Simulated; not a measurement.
Equation of state of bismuth, simple cubic

All numbers below come from DFT, RPBE, plane waves (420 eV) with PAW, scalar-relativistic. The PAW files were generated under PBE, with cores re-solved for the functional.

The cell is scaled uniformly from the relaxed one, with fractional coordinates and shape fixed. Energies are extrapolated to zero smearing, pressures are those at the given smearing. Magnetic state: spin not included.

| V (Å³/atom) | E − E₀ (meV/atom) | P (GPa) |
| --- | --- | --- |
| 31.878 | 88.2 | 7.37 |
| 33.327 | 36.2 | 4.36 |
| 34.776 | 8.5 | 1.97 |
| 36.225 | 0.0 | 0.08 |
| 37.674 | 6.8 | -1.43 |
| 39.123 | 25.8 | -2.62 |
| 40.572 | 54.5 | -3.57 |

Fit a third-order Birch-Murnaghan equation.

V₀ = 36.25 Å³/atom, B₀ = 42 GPa, B₀′ = 4.7.

Timing: 7 timed runs behind this (RPBE equation of state) took 0.65 to 0.98 s of wall time each (median 0.73 s), on 2 threads (processor not recorded). The program was a development build.
